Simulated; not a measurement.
## Strain and the gap of TlI (CsCl type)

TlI in the CsCl structure, relaxed with r2SCAN in a PAW code. The symmetry is Pm-3m (No. 221, cubic); a = 4.244 Å in the conventional setting, 38.22 Å³ an atom. Around Tl lie 8 I at 3.68 Å; around I lie 8 Tl at 3.68 Å.

The axes x, y and z are those of this cell:
```
CELL_PARAMETERS angstrom
4.24414 0.00000 0.00000
0.00000 4.24414 0.00000
0.00000 0.00000 4.24414
ATOMIC_POSITIONS crystal
Tl 0.00000 0.00000 0.00000
I 0.50000 0.50000 0.50000
```

Unstrained: The PBE gap is indirect, 1.727 eV (Γ–R (0.33 of the way from Γ) to R), below the direct gap of 2.042 eV at X. With r2SCAN the valence top lies at k = (0.169, 0.172, 0.172) and the conduction bottom at R, 2.070 eV higher; the smallest vertical gap, at X, is 2.479 eV. The HSE06 gap is indirect, 2.373 eV (k = (0.169, 0.172, 0.172) to R), below the direct gap of 2.678 eV at X. Meshes: PBE 6×6×6, r2SCAN 6×6×6, HSE06 4×4×4. Strains are changes of length per length. After each strain the atoms were relaxed again with r2SCAN within the symmetry that the strain leaves, so tilts or polar shifts that break it weren't tested; points keep the names that they have in the unstrained zone. (Simulation; spin polarisation is off.)

Changes of the least gap in eV (an overlap counts as a negative gap):

| strain | volume change (%) | space group | PBE | r2SCAN | HSE06 | energy rise, r2SCAN (meV/atom) |
| --- | --- | --- | --- | --- | --- | --- |
| isotropic +0.56 % on every length | +1.7 | Pm-3m | – | +0.053 | +0.062 | 0.6 |
| epitaxial -0.89 % in the plane normal to [111], free normal strain +1.10 % | -0.7 | R-3m | – | -0.086 | -0.088 | 0.5 |
| biaxial -3.14 % in x and y, z held | -6.2 | P4/mmm | – | -0.338 | -0.439 | 12.7 |

Isotropic +0.56 % on every length. HSE06: the gap goes from 2.373 to 2.435 eV (+0.062 eV); the edges go from (0.169, 0.172, 0.172) → R to (0.169, 0.169, 0.172) → R. Stress change with r2SCAN, compression positive: xx -0.32, yy -0.32, zz -0.32 GPa.

Epitaxial -0.89 % in the plane normal to [111], free normal strain +1.10 %. HSE06: the gap goes from 2.373 to 2.285 eV (-0.088 eV); the edges go from (0.169, 0.172, 0.172) → R to (0.161, 0.164, -0.188) → R. Stress change with r2SCAN, compression positive: xx +0.15, yy +0.15, zz +0.15, xy -0.08, xz -0.08, yz -0.08 GPa.

Biaxial -3.14 % in x and y, z held. HSE06: the gap goes from 2.373 to 1.934 eV (-0.439 eV); the edges go from (0.169, 0.172, 0.172) → R to X → R. Stress change with r2SCAN, compression positive: xx +1.80, yy +1.80, zz +0.94 GPa.

Spin-orbit coupling is left out; in compounds of Pb, Bi, Tl or Hg it can lower a gap by up to about 1 eV, split its edges or invert the bands.

Where an edge lies off the special points, it is a point of the mesh or the k point where a search put PBE's edge or least direct gap, reused for the other functionals, whose own edges may lie a little apart.

Coordinates of k points refer to the reciprocal vectors of the primitive cell of the runs.

The meshes of the hybrids are coarse, so their gaps aren't converged to the digits shown.

Run times: 12 timed runs behind this (inputs of 2 atoms) took 2.8 s to 2.9 min of wall time each (median 35 s), on 2 to 4 threads of Arm Neoverse N1 or Intel Xeon at 2.5 GHz (Skylake/Cascade Lake). Of these: r2SCAN single point (4 runs), 2.8 to 12 s each on 2 to 4 threads; PBE band structure, 8.7 s on 2 threads; HSE06 single point (4 runs), 34 s to 2.9 min each on 2 to 4 threads; r2SCAN relaxation, 36 s on 2 threads; PBE relaxation, 37 s on 2 threads. Launch command of the longest: `dft run input.yaml --threads 2 --pin off --max-ram 2211MiB --backend cpu --events-out ev --progress --plain --runs-dir out`. This isn't a like-for-like benchmark. The hosts were shared, so the times are rough. The program was a development build.
